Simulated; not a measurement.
# ThAs (rocksalt): zero-pressure volume and bulk modulus with revPBE + D4

The task here is to estimate one member of a computed series from the others.

Program: an electronic-structure code. Level of theory: DFT revPBE + D4, scalar-relativistic, plane waves, PAW. These are calculated values, not measurements.

## The structure to begin with

The structure is cubic, space group Fm-3m (No. 225). Conventional cell: a = 5.972 Å, b = 5.972 Å, c = 5.972 Å, α = 90.00°, β = 90.00°, γ = 90.00°. Around Th (site symmetry m-3m) lie 6 As at 2.99 Å. As (site symmetry m-3m) is surrounded by 6 Th at 2.99 Å.

As a file:

```
CELL_PARAMETERS angstrom
0.00000 2.98600 2.98600
2.98600 0.00000 2.98600
2.98600 2.98600 0.00000
ATOMIC_POSITIONS crystal
Th 0.50000 0.50000 0.50000
As 0.00000 0.00000 0.00000
```

At PBE, an earlier run found 2.05 GPa for this cell of 26.624 Å³/atom (8×8×8 mesh), metallic.

Set-up of the first run:

input.yaml

```yaml
crystal:
  lattice:
    - [0.0, 2.9860014484, 2.9860014484]
    - [2.9860014484, 0.0, 2.9860014484]
    - [2.9860014484, 2.9860014484, 0.0]
  atoms:
    - { symbol: Th, position: [0.5, 0.5, 0.5] }
    - { symbol: As, position: [0.0, 0.0, 0.0] }
basis:
  ecutwfc: 420
  ecutrho_ratio: 4
kpoints:
  mp_grid: { grid: [8, 8, 8] }
hamiltonian:
  xc: revpbe
  dispersion: d4
scf:
  occupations: { method: gaussian, width: 0.05 }
output:
  forces: true
  stress: true
  eigenvalues: true
```

Started as:

```
$ dft run input.yaml --threads 4 --pin off --max-ram 6144MiB --backend cpu --events-out ev --progress --plain --runs-dir out
```

Among the steps run: At the given cell; Stepping to 26.376 Å³/atom; Stepping to 26.268 Å³/atom; Volume × 0.98 of the new zero; Volume × 1.02 of the new zero; Volume × 0.96 of the new zero; Volume × 1.04 of the new zero.

One of the session's tables, all rows but one given; the rest of the session is left out.

It belongs to the step «Energy and pressure against volume». 

```
volume (Å³/atom)  energy (meV/atom)  pressure (GPa)
          25.218              15.15            4.78
          25.743               3.66            2.26
          26.268               0.00            0.00
          26.794                  ?               ?
          27.319              13.08           -3.85
```

**Question.** Estimate the row for volume (Å³/atom) = 26.794.

Worked estimate for «energy (meV/atom)». A straight line through the neighbours (26.268, 0.00) and (27.319, 13.08) gives 0.00 + (13.08 − 0.00) × (26.794 − 26.268) / (27.319 − 26.268) = 6.55; a parabola fitted to 3 rows on both sides gives 3.14.

As computed: energy (meV/atom): 3.39; pressure (GPa): -2.03. In «energy (meV/atom)» the line misses by +3.16 and the parabola by -0.25.

Cost: 8 of the runs behind this (inputs of 2 atoms) took 0.58 to 0.96 s of wall time each (median 0.59 s), on 4 threads of Arm Neoverse V2. Of these: PBE single point, 0.96 s. The hosts were shared, so the times are rough. The program was a development build.
